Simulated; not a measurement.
Level of theory: DFT PBE, scalar-relativistic, plane waves, PAW. All cells share a 420 eV cutoff and Γ-centred k meshes spaced at most about 0.3 Å⁻¹ (about 0.25 or finer for metals, 2π included). No spin polarisation.

Each guess is relaxed in cell and atoms at zero pressure, on a coarse mesh first where it starts far from rest and then on a converged one. The steps can't lower the symmetry of the start, but it can rise. Energies are static (0 K, no zero-point motion).

Two unrelaxed guesses for Al3Cl:

A.

```cif
data_structure
_symmetry_space_group_name_H-M 'Pm-3m'
_symmetry_Int_Tables_number 221
_cell_length_a 4.3025
_cell_length_b 4.3025
_cell_length_c 4.3025
_cell_angle_alpha 90.000
_cell_angle_beta 90.000
_cell_angle_gamma 90.000
_cell_volume 79.65
loop_
_atom_site_label
_atom_site_type_symbol
_atom_site_symmetry_multiplicity
_atom_site_Wyckoff_symbol
_atom_site_fract_x
_atom_site_fract_y
_atom_site_fract_z
_atom_site_occupancy
Al1 Al 3 c 0.50000 0.50000 0.00000 1
Cl1 Cl 1 a 0.00000 0.00000 0.00000 1
```

B.

```cif
data_structure
_symmetry_space_group_name_H-M 'R-3m:H'
_symmetry_Int_Tables_number 166
_cell_length_a 4.9744
_cell_length_b 4.9744
_cell_length_c 12.9614
_cell_angle_alpha 90.000
_cell_angle_beta 90.000
_cell_angle_gamma 120.000
_cell_volume 277.75
loop_
_atom_site_label
_atom_site_type_symbol
_atom_site_symmetry_multiplicity
_atom_site_Wyckoff_symbol
_atom_site_fract_x
_atom_site_fract_y
_atom_site_fract_z
_atom_site_occupancy
Al1 Al 9 e 0.50000 0.00000 0.00000 1
Cl1 Cl 3 a 0.00000 0.00000 0.00000 1
```

Task: Which guess leads to the lower structure, and by how much?

Result: Both fall into one structure. A: Pm-3m at 19.9 Å³/atom → Pm-3m at 20.4 Å³/atom; B: R-3m at 23.1 Å³/atom → Pm-3m at 20.4 Å³/atom. Conventional cell: a = 4.340 Å. Al is surrounded by 4 Cl at 3.07 Å and 8 Al at 3.07 Å; Cl has 12 Al at 3.07 Å.

```cif
data_structure
_symmetry_space_group_name_H-M 'P 1'
_symmetry_Int_Tables_number 1
_cell_length_a 4.3401
_cell_length_b 4.3401
_cell_length_c 4.3401
_cell_angle_alpha 90.000
_cell_angle_beta 90.000
_cell_angle_gamma 90.000
_cell_volume 81.75
loop_
_atom_site_label
_atom_site_type_symbol
_atom_site_fract_x
_atom_site_fract_y
_atom_site_fract_z
_atom_site_occupancy
Al1 Al 0.50000 0.50000 0.00000 1
Al2 Al 0.50000 0.00000 0.50000 1
Al3 Al 0.00000 0.50000 0.50000 1
Cl1 Cl 0.00000 0.00000 0.00000 1
```

Ends held by symmetry can be saddle points. This end isn't the lowest form computed: that has space group P-3m1 (No. 164) and lies 0.50 eV/atom below it. Even the lowest of the cells shown lies +0.24 eV/atom against the elements. Some structure types and database cells were kept out of the candidates from the start, so a known form may be missing.
